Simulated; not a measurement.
All numbers below come from DFT PBE, scalar-relativistic, plane waves, PAW. All cells share a 420 eV cutoff and Γ-centred k meshes spaced about 0.3 Å⁻¹ or finer (0.25 for metals, 2π included). No spin polarisation.

These are static total energies at zero pressure.

Two forms of Nb3GeP3S were relaxed alike.

A. Space group R3 (No. 146), trigonal, a = 6.935 Å, c = 8.973 Å. Nb is surrounded by 5 P at 2.60–2.73 Å, 2 S at 2.63–2.68 Å, 1 Ge at 2.92 Å, 4 Nb at 3.13–3.16 Å and 1 Ge at 3.18 Å; around Ge lie 6 P at 2.65 Å, 3 Nb at 2.92 Å, 1 S at 3.12 Å and 3 Nb at 3.18 Å; around P lie 5 Nb at 2.60–2.73 Å, 2 Ge at 2.65 Å, 1 S at 2.93 Å, 4 P at 3.14–3.15 Å and 1 S at 3.20 Å; S is surrounded by 6 Nb at 2.63–2.68 Å, 3 P at 2.93 Å, 1 Ge at 3.12 Å and 3 P at 3.20 Å.

B. Space group P4/mmm (No. 123), tetragonal, a = 3.596 Å, c = 10.526 Å. Nb on a site of symmetry 4mm has 1 P at 2.33 Å, 4 P at 2.57 Å and 1 S at 2.94 Å; Nb on a site of symmetry 4/mmm has 4 P at 2.54 Å and 2 P at 2.73 Å; Ge is surrounded by 2 P at 2.53 Å and 4 S at 2.54 Å; P on a site of symmetry 4mm is surrounded by 1 Ge at 2.53 Å, 4 Nb at 2.57 Å and 1 Nb at 2.73 Å; S is surrounded by 4 Ge at 2.54 Å and 2 Nb at 2.94 Å; 1 more site not described.

Task: Which form is favoured at zero pressure, and by what margin per atom?

Result: B is lower, by 88 meV/atom. A has space group R3 (No. 146), 15.6 Å³/atom and no gap on its mesh; B has space group P4/mmm (No. 123), 17.0 Å³/atom and no gap. Counting P or S atoms around Ge and Nb (for each partner element, those within 1.25 times its shortest distance or 1.15 times the sum of covalent radii, where it is the nearest in units of that sum or under 1.3; a plus sign parts groups by distance over the sum of covalent radii; a slash parts the counts of unlike sites), A has Nb 7, Ge 6 and B has Nb 5+1/6, Ge 6. The lower one is the more open, so pressure narrows the difference. Both come from trial cells of a structure search, whose lowest cell (P4mm, 17.3 Å³/atom) lies 24 meV/atom below the lower of the two.

The zero gap of R3 may come from the functional, which often closes small gaps, or the cell may be a true semimetal. With atoms moved at random, B (by 24 meV/atom) fell into a lower structure. A had no clear such test and can be a saddle point. Some candidate types were left out of the draw beforehand, so a known form may be missing.

Wall times, where recorded: PBE cell relaxation (3 runs, 8 atoms), 65 s to 3.3 min each on one thread; PBE phonon run, 8.7 min on 3 threads. They ran on Intel Xeon Platinum 8488C (Sapphire Rapids). Launch command of the longest: `dft run input.yaml --threads 3 --pin off --max-ram 7680MiB --backend cpu --events-out ev --progress --plain --runs-dir out`. Each time covers all that its run computed. The hosts were shared with other jobs. The program was a development build.
